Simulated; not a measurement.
**FeBiO3 at a changed volume — contact hyperfine fields**

Cell: a diffraction structure from the COD, relaxed with PBE at fixed cell and then changed (volume scaled by 0.94, ions relaxed).

Space group R3c:H (No. 161); a = 5.4631, c = 13.5696 Å, γ = 120.00°.

```csv
site,Wyckoff,site symmetry,x,y,z
Fe,6a,3.,0.6667,0.3333,0.3056
Bi,6a,3.,0.0000,0.0000,0.2026
O,18b,1,0.0172,0.4352,0.2404
```

One atom of each set is listed; the run and its k-mesh use a cell of 10 atoms with edges of 5.46, 5.46, 5.51 Å.

Level of theory: DFT, PBE, plane waves and PAW, scalar-relativistic, collinear spin, 420 eV cutoff, Γ-centred 7×8×7 k-points, Fermi–Dirac smearing 0.02 eV. Start moments as typed (μB): 5 on each Fe, none on the rest. The program fits them to the shells of the files, so those used differ somewhat.

B_c = (2μ₀/3)μB(ρ↑ − ρ↓), with the spin density averaged over the Thomson radius around the nucleus, 7.77 T per e/Å³, positive along the up direction of the run. The valence column is what the valence and semicore waves of the PAW files give as listed; the rest comes from solving these waves and the inner shells again in each spin's potential.

Task: What moments and contact fields does each site carry?

Result: The cell's net moment is 0.00 μB. One atom of each set is listed; on Fe, Bi and O some atoms of the set carry the same values with the opposite sign.

```tsv
site	m (μB)	B_c (T)	valence column (T)	rest (T)
Fe	3.37	-34.1	35.5	-69.6
Bi	0.00	10.2	10.1	0.0
O	0.06	0.5	1.3	-0.8
```

On Fe the field amounts to -10.1 T per μB of the site's moment: core polarisation sets it against the moment.

The moments were started parallel, and the run ended with some of them reversed. At this changed cell the PBE pressure is 12 GPa. The magnetic order is the one that the run reached from its start moments, not necessarily the measured one. Spin–orbit coupling is left out, which matters on Bi. Semilocal functionals underestimate core polarisation, so for a given moment the contact field on a magnetic ion comes out too small, by up to a factor of two. Orbital and dipolar fields are left out; they are small for half-filled shells and for d³ or d⁸ ions in regular octahedra, but can rival the contact field on other open-shell ions. Fields under about 2 T can be off by more than a tenth.

The relaxation (5 steps) took 2.4 min of wall time (9.2 min of CPU time) and 3.1 GiB at its peak, on 4 threads of AMD EPYC 9R45 96-Core Processor (Zen 5) (x86_64; 16 cores open to the job, memory cap 8.0 GiB, no GPU), a shared host with a load of 0.3 a core.
